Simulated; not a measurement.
Computed with DFT PBE, scalar-relativistic, plane waves, PAW. Settings: cutoff 420 eV, Γ-centred meshes spaced at most about 0.3 Å⁻¹, and about 0.25 Å⁻¹ or finer for metals (2π included), Gaussian smearing. No spin polarisation.

The zero of energy is the elements' standard structures at the same level (F₂ as a molecule); no fitted shifts are applied.

Temperature and zero-point effects are left out. Only the structures computed here compete, so a lower one can exist. No dispersion correction is applied, so the spacing and binding between layers, chains or molecules are poorly described.

A search for SiF gave 10 distinct relaxed structures. Coordination counts F atoms around Si (those within 1.25 times the shortest such distance or 1.15 times the sum of covalent radii; the shortest distance is added where it is long for a bond). Cells relaxed within their symmetry can be saddle points.

Problem. Which structure of SiF came out lowest?

Solution. The one with space group Pmma (No. 51), reached from: CdAu type (Pmma). It has a = 4.821 Å, b = 2.527 Å, c = 5.634 Å, 17.2 Å³/atom, no gap on the mesh. Si is surrounded by 2 F at 1.90 Å and 4 Si at 2.44–2.53 Å; F has 2 Si at 1.90 Å. Its energy over the elements is −1.22 eV/atom. Whether it is stable depends on the other phases of the system, which aren't compared here. An observed structure of this formula, if there is one, may be missing.

```
Si F
1.0
     4.82126    0.00000    0.00000
     0.00000    2.52699    0.00000
     0.00000    0.00000    5.63389
Si F
2 2
Direct
  0.25000 0.50000 0.96761
  0.75000 0.50000 0.03239
  0.25000 0.00000 0.71474
  0.75000 0.00000 0.28525
```

Problem. How much higher is the P2_13 structure with 16.0 Å³/atom and coordination Si 1 (reached from: BeAu type (P2_13))?

Solution. 173 meV/atom. It has no gap on its mesh.

Problem. How much higher is the R-3m structure with 12.1 Å³/atom and coordination Si 6 from 2.5 Å (reached from: close-packed anion layers stacked A, repeated with a shift to B)?

Solution. 0.45 eV/atom. It has no gap on its mesh.

Some types were kept out of the candidates beforehand, so the set may lack a known form.
